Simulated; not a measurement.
Relaxed free-standing sheet of PdBrCl (a trial structure of the 1T type):

```yaml
crystal:
  lattice:
    - [3.68804, 0.00000, 0.00000]
    - [-1.84402, 3.19394, 0.00000]
    - [0.00000, 0.00000, 32.00000]
  periodic: [true, true, false]
  atoms:
    - { symbol: Pd, position: [0.00000, 0.00000, 0.50205] }
    - { symbol: Cl, position: [0.33333, 0.66667, 0.54410] }
    - { symbol: Br, position: [0.66667, 0.33333, 0.45385] }
```

Level of theory: DFT PBE+D3(BJ), scalar-relativistic, plane waves, PAW. Settings: cutoff 420 eV, Γ-centred mesh 15×15×1 on the computed 3-atom cell, Gaussian smearing of 0.10 eV; no spin polarisation. No periodic images along c.

Problem. What do its bands look like near the Fermi level?

Solution. Path Γ–M–K–Γ, 16 steps a segment; levels in eV from the Fermi level, bands counted among those of the PAW valence electrons:

```csv
k (1/Å),point,band 13,band 14,band 15,band 16,band 17,band 18
0.000,Γ,-2.18,-2.18,-1.75,0.29,0.29,3.63
0.061,,-2.18,-2.12,-1.72,0.26,0.29,3.66
0.123,,-2.18,-2.02,-1.64,0.18,0.27,3.77
0.184,,-2.18,-1.92,-1.57,0.06,0.24,3.93
0.246,,-2.19,-1.83,-1.50,-0.07,0.21,4.14
0.307,,-2.20,-1.75,-1.46,-0.20,0.17,4.37
0.369,,-2.21,-1.70,-1.44,-0.29,0.15,4.63
0.430,,-2.22,-1.67,-1.44,-0.34,0.12,4.88
0.492,,-2.24,-1.67,-1.45,-0.33,0.11,5.12
0.553,,-2.26,-1.68,-1.47,-0.28,0.11,5.30
0.615,,-2.28,-1.72,-1.50,-0.21,0.12,5.30
0.676,,-2.30,-1.76,-1.54,-0.12,0.14,5.17
0.738,,-2.32,-1.82,-1.58,-0.03,0.15,5.03
0.799,,-2.34,-1.87,-1.62,0.06,0.17,4.92
0.861,,-2.36,-1.91,-1.65,0.12,0.18,4.83
0.922,,-2.37,-1.94,-1.68,0.16,0.19,4.77
0.984,M,-2.38,-1.95,-1.69,0.18,0.19,4.76
1.019,,-2.37,-1.95,-1.69,0.17,0.19,4.77
1.055,,-2.33,-1.94,-1.68,0.15,0.19,4.80
1.090,,-2.28,-1.93,-1.68,0.12,0.18,4.85
1.126,,-2.23,-1.91,-1.67,0.07,0.18,4.91
1.161,,-2.19,-1.89,-1.67,0.02,0.17,4.99
1.197,,-2.15,-1.87,-1.65,-0.03,0.16,5.08
1.232,,-2.12,-1.85,-1.64,-0.09,0.15,5.18
1.268,,-2.09,-1.83,-1.62,-0.14,0.13,5.28
1.303,,-2.07,-1.81,-1.60,-0.18,0.12,5.38
1.339,,-2.06,-1.79,-1.59,-0.22,0.10,5.47
1.374,,-2.05,-1.77,-1.57,-0.25,0.09,5.55
1.409,,-2.05,-1.75,-1.56,-0.27,0.07,5.62
1.445,,-2.05,-1.73,-1.55,-0.29,0.06,5.67
1.480,,-2.05,-1.72,-1.55,-0.29,0.04,5.71
1.516,,-2.06,-1.71,-1.55,-0.30,0.04,5.73
1.552,K,-2.06,-1.71,-1.55,-0.30,0.03,5.74
1.623,,-2.05,-1.72,-1.55,-0.30,0.04,5.72
1.694,,-2.03,-1.76,-1.54,-0.30,0.07,5.69
1.764,,-2.00,-1.81,-1.53,-0.31,0.08,5.67
1.835,,-1.98,-1.83,-1.52,-0.31,0.08,5.68
1.906,,-2.01,-1.78,-1.52,-0.30,0.06,5.70
1.977,,-2.06,-1.70,-1.52,-0.28,0.00,5.74
2.048,,-2.09,-1.64,-1.51,-0.24,-0.07,5.73
2.119,,-2.12,-1.62,-1.48,-0.20,-0.13,5.52
2.190,,-2.13,-1.63,-1.44,-0.23,-0.09,5.21
2.261,,-2.14,-1.66,-1.43,-0.25,-0.01,4.89
2.332,,-2.15,-1.71,-1.44,-0.22,0.07,4.58
2.403,,-2.16,-1.78,-1.47,-0.12,0.15,4.29
2.474,,-2.16,-1.88,-1.53,0.01,0.21,4.02
2.545,,-2.17,-1.99,-1.62,0.15,0.26,3.81
2.616,,-2.17,-2.11,-1.71,0.26,0.28,3.68
2.687,Γ,-2.18,-2.18,-1.75,0.29,0.29,3.63
```

Band gap: none (metal or semimetal).

Spin polarisation was left out, and a magnetic state may lie lower.

Run time: the PBE+D3(BJ) single point behind this (3 atoms in its input) took 2.4 min of wall time on one thread (processor not recorded). The program was a development build.
